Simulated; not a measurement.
## Zn started in the widest void in zincblende CuCl, 65 atoms, charge +2

Theory: DFT, PBEsol, PAW, plane waves.

Command:

```sh
dft run in.yaml --threads 8 --pin off --max-ram 118750MiB --runs-dir r --events-out ev --progress --plain --backend cuda --devices 0, --max-vram 170GiB
```

The input less its lattice and atoms:

```yaml
crystal:
  symmetry: { detect: false }
kpoints:
  mp_grid: { grid: [1, 1, 1], shift: [0.25, 0.25, 0.25] }
hamiltonian:
  xc: pbesol
total_charge: 2
scf:
  occupations: { method: fermi_dirac, width: 0.01 }
relax:
  f_tol: 0.03
  max_steps: 80
  escape_saddle: false
  adjacent_minimum: "off"
output:
  forces: true
  eigenvalues: true
  populations: true
  charged_corrections: { epsilon: 7.9 }
```

Start:

```xyz
65
Lattice="10.5794 0.0000 0.0000 0.0000 10.5794 0.0000 0.0000 0.0000 10.5794" Properties=species:S:1:pos:R:3 pbc="T T T"
Cu    0.0046   10.5727   10.5686
Cu   10.5731    0.0235    5.3035
Cu    0.0091    5.3055    0.0022
Cu   10.5649    5.2623    5.3019
Cu    5.3183   10.5605    0.0199
Cu    5.2654    0.0093    5.2986
Cu    5.3022    5.2643   10.5633
Cu    5.2987    5.2823    5.3079
Cu    2.6772    2.6534   10.5485
Cu    2.6618    2.6617    5.2606
Cu    2.6553    7.9686    0.0085
Cu    2.6471    7.9570    5.2717
Cu    7.8980    2.6206    0.0088
Cu    7.9612    2.6708    5.2762
Cu    7.9683    7.9227   10.5779
Cu    7.9150    7.9197    5.2952
Cu    2.6486    0.0207    2.6108
Cu    2.6736   10.5723    7.9109
Cu    2.6154    5.2436    2.6517
Cu    2.6438    5.2725    7.9346
Cu    7.9380    0.0384    2.6383
Cu    7.9696    0.0240    7.9762
Cu    7.9333    5.2932    2.6262
Cu    7.9509    5.2988    7.9324
Cu    0.0057    2.6443    2.6447
Cu    0.0034    2.6554    7.9227
Cu    0.0287    7.9194    2.6805
Cu    0.0030    7.9216    7.9154
Cu    5.2532    2.6588    2.6375
Cu    5.3014    2.6261    7.9412
Cu    5.3015    7.9021    2.6167
Cu    5.2973    7.9546    7.9168
Cl    1.2957    1.3309    1.3390
Cl    1.3004    1.3139    6.6320
Cl    1.3186    6.6327    1.3184
Cl    1.3163    6.6101    6.6013
Cl    6.5903    1.3084    1.3181
Cl    6.5747    1.3559    6.6172
Cl    6.6421    6.5884    1.3462
Cl    6.6614    6.5918    6.5889
Cl    3.9386    3.9845    1.3349
Cl    3.9521    3.9556    6.5969
Cl    3.9995    9.2729    1.2986
Cl    3.9643    9.2643    6.6299
Cl    9.2431    3.9493    1.3509
Cl    9.2878    3.9350    6.5895
Cl    9.2711    9.2208    1.3562
Cl    9.2224    9.2765    6.6345
Cl    3.9663    1.3223    3.9643
Cl    3.9319    1.3340    9.2654
Cl    3.9162    6.5989    3.9523
Cl    3.9916    6.6068    9.2489
Cl    9.2307    1.3215    3.9554
Cl    9.2571    1.3218    9.2438
Cl    9.2799    6.6001    3.9695
Cl    9.2592    6.6335    9.2866
Cl    1.3008    3.9408    3.9207
Cl    1.3307    3.9866    9.2534
Cl    1.3328    9.2949    3.9695
Cl    1.3716    9.2653    9.2742
Cl    6.6283    3.9405    3.9778
Cl    6.6136    3.9884    9.2521
Cl    6.6041    9.2873    3.9484
Cl    6.6376    9.2317    9.2423
Zn    5.2911    5.2845    7.9209
```

Steps:

| step | energy less the first (eV) | largest force component (eV/Å) |
| --- | --- | --- |
| start | 0.000 | 0.846 |
| 1 | -0.432 | 0.546 |
| 2 | -0.937 | 0.214 |
| 3 | -1.080 | 0.121 |
| 4 | -1.091 | 0.085 |
| 5 | -1.101 | 0.034 |
| 6 | -1.103 | 0.023 |

A structure on the way, about -0.94 eV from the start:

```
Cu Cl Zn
1.0
    10.57937    0.00000    0.00000
     0.00000   10.57937    0.00000
     0.00000    0.00000   10.57937
Cu Cl Zn
32 32 1
Direct
  0.00019 0.99930 0.00200
  0.99860 0.99974 0.49907
  0.00142 0.50171 0.99876
  0.99968 0.49944 0.50325
  0.50190 0.99927 0.99974
  0.50057 0.00114 0.50161
  0.50135 0.49873 0.99653
  0.49996 0.49988 0.50534
  0.25296 0.25025 0.99878
  0.23606 0.23580 0.48609
  0.23546 0.76620 0.01523
  0.25047 0.75133 0.49850
  0.76367 0.23665 0.01458
  0.75163 0.25208 0.49932
  0.75226 0.74997 0.99958
  0.76336 0.76200 0.48706
  0.24903 0.00035 0.24757
  0.25339 0.99983 0.74882
  0.25074 0.49804 0.25206
  0.25353 0.49838 0.74884
  0.75237 0.00146 0.24920
  0.75092 0.00171 0.75201
  0.74822 0.50172 0.24938
  0.74639 0.50203 0.74907
  0.99983 0.24863 0.24864
  0.00150 0.25196 0.74980
  0.00097 0.75191 0.25109
  0.00100 0.74798 0.74927
  0.49913 0.25260 0.25118
  0.50055 0.25228 0.74923
  0.50185 0.74746 0.25070
  0.49848 0.74853 0.75154
  0.12520 0.12574 0.12350
  0.12202 0.12180 0.62654
  0.12392 0.62300 0.12703
  0.12702 0.62406 0.62479
  0.62196 0.12386 0.12646
  0.62431 0.12700 0.62526
  0.62467 0.62412 0.12318
  0.63447 0.63482 0.61523
  0.37508 0.37612 0.12423
  0.36353 0.36306 0.61263
  0.37863 0.87596 0.12597
  0.37593 0.87367 0.62487
  0.87608 0.37775 0.12657
  0.87411 0.37497 0.62613
  0.87482 0.87369 0.12511
  0.87527 0.87608 0.62760
  0.37627 0.12231 0.37237
  0.37566 0.12594 0.87379
  0.37495 0.62337 0.37602
  0.36548 0.63349 0.88457
  0.87380 0.12545 0.37470
  0.87717 0.12402 0.87296
  0.87745 0.62214 0.37333
  0.87401 0.62433 0.87419
  0.12134 0.37528 0.37205
  0.12690 0.37595 0.87420
  0.12560 0.87582 0.37485
  0.12432 0.87678 0.87209
  0.62431 0.37582 0.37658
  0.63442 0.36600 0.88364
  0.62324 0.87715 0.37298
  0.62532 0.87320 0.87356
  0.49834 0.49891 0.74914
```

End:

```
Cu Cl Zn
1.0
    10.57937    0.00000    0.00000
     0.00000   10.57937    0.00000
     0.00000    0.00000   10.57937
Cu Cl Zn
32 32 1
Cartesian
  0.0090 10.5769 0.0725
  10.5330 10.5294 5.2622
  0.0222 5.3048 10.5298
  0.0215 5.2811 5.3235
  5.3116 0.0198 10.5252
  5.2863 0.0216 5.3242
  5.2992 5.2858 10.4484
  5.2814 5.2774 5.4524
  2.6781 2.6806 10.5658
  2.4155 2.4148 5.0520
  2.3546 8.2282 0.2919
  2.6808 7.9203 5.3214
  8.2279 2.3581 0.2885
  7.9240 2.6784 5.3204
  7.9110 7.9069 10.5507
  8.2241 8.2216 5.0072
  2.6175 10.5193 2.5842
  2.6882 0.0215 7.9227
  2.6867 5.2796 2.6673
  2.8011 5.2816 7.9185
  8.0075 0.0119 2.6342
  7.8908 0.0232 7.9516
  7.8893 5.3117 2.6706
  7.7949 5.2941 7.9233
  10.5231 2.6159 2.5876
  0.0220 2.6823 7.9274
  0.0128 8.0086 2.6345
  0.0208 7.8857 7.9529
  5.2813 2.6812 2.6678
  5.2816 2.8031 7.9223
  5.3100 7.8885 2.6700
  5.2822 7.7940 7.9416
  1.3482 1.3475 1.3033
  1.2699 1.2675 6.6124
  1.2952 6.5698 1.3603
  1.3535 6.5820 6.6278
  6.5727 1.2950 1.3564
  6.5853 1.3551 6.6308
  6.5872 6.5869 1.2943
  6.7897 6.7950 6.4266
  3.9937 3.9908 1.3010
  3.7679 3.7667 6.4110
  4.0341 9.2653 1.3287
  3.9960 9.2367 6.6313
  9.2691 4.0322 1.3360
  9.2393 3.9884 6.6349
  9.2292 9.2282 1.2920
  9.2730 9.2702 6.6734
  3.9663 1.2632 3.9104
  3.9876 1.3552 9.2265
  3.9899 6.5802 3.9986
  3.7845 6.7878 9.4384
  9.2399 1.3445 3.9906
  9.3013 1.2897 9.2192
  9.3055 6.5793 3.9303
  9.2281 6.5828 9.2271
  1.2651 3.9674 3.9080
  1.3566 3.9873 9.2249
  1.3497 9.2379 3.9904
  1.2950 9.2987 9.2146
  6.5826 3.9866 3.9975
  6.7955 3.7832 9.4301
  6.5827 9.2992 3.9341
  6.5890 9.2255 9.2264
  5.2960 5.2971 7.9472
```

The run converged.

Time: 6.5 s of wall time on one NVIDIA GB200 with 8 processor threads, on a host shared with other runs; peak host memory 2 GiB.

(1) How much energy did the relaxation gain, and which atom moved most?

Answers

(1) 1.10 eV in 6 steps, from a start with small random displacements (neighbours that lie too close to an added atom are first pushed off); atom 16 (Cu) moved 0.52 Å, the median atom 0.07 Å (drift of the whole cell removed).
